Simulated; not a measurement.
Consider a crystal of LiHg in space group P6_3/mmc (No. 194), with Li on 2c; Hg on 2d.

All numbers below come from DFT PBE, scalar-relativistic, plane waves, PAW. Cutoff 420 eV, Γ-centred mesh, Gaussian smearing, no spin polarisation.

The zero of energy is the elements' standard structures at the same level; no fitted shifts are applied. The references include crystalline Hg.

Q: Give the relaxed lattice parameters and positions.

A:

Space group P6_3/mmc (No. 194). a = 4.678 Å, b = 4.678 Å, c = 5.500 Å, α = 90.00°, β = 90.00°, γ = 120.00°
```
atom  site  symmetry       x       y       z
  Li    2c      -6m2  0.3333  0.6667  0.2500
  Hg    2d      -6m2  0.6667  0.3333  0.2500
```

Li is surrounded by 5 Hg at 2.70–2.75 Å; Hg is surrounded by 5 Li at 2.70–2.75 Å. Another local minimum with the same sites may exist.

Q: Where does its energy lie, and is it a metal?

A: The formation energy is −0.08 eV/atom and the gap on the 12×12×8 mesh of the 4-atom cell is 0 eV (a metal). It lies below the elements, which doesn't yet make it stable against other compounds or structures.

The last run used Gaussian smearing of 0.10 eV. These runs have no spin–orbit coupling, which can matter for Hg. Symmetry constrained the relaxation, so the result can be a saddle point.

Wall-clock times with 4 atoms in the input, where recorded: PBE single point, 4.3 s; PBE cell relaxation (2 runs), 50 to 53 s each. They ran on one thread of Intel Xeon Platinum 8259CL (Skylake/Cascade Lake). Each time covers all that its run computed. The hosts were shared with other jobs. The program was a development build.
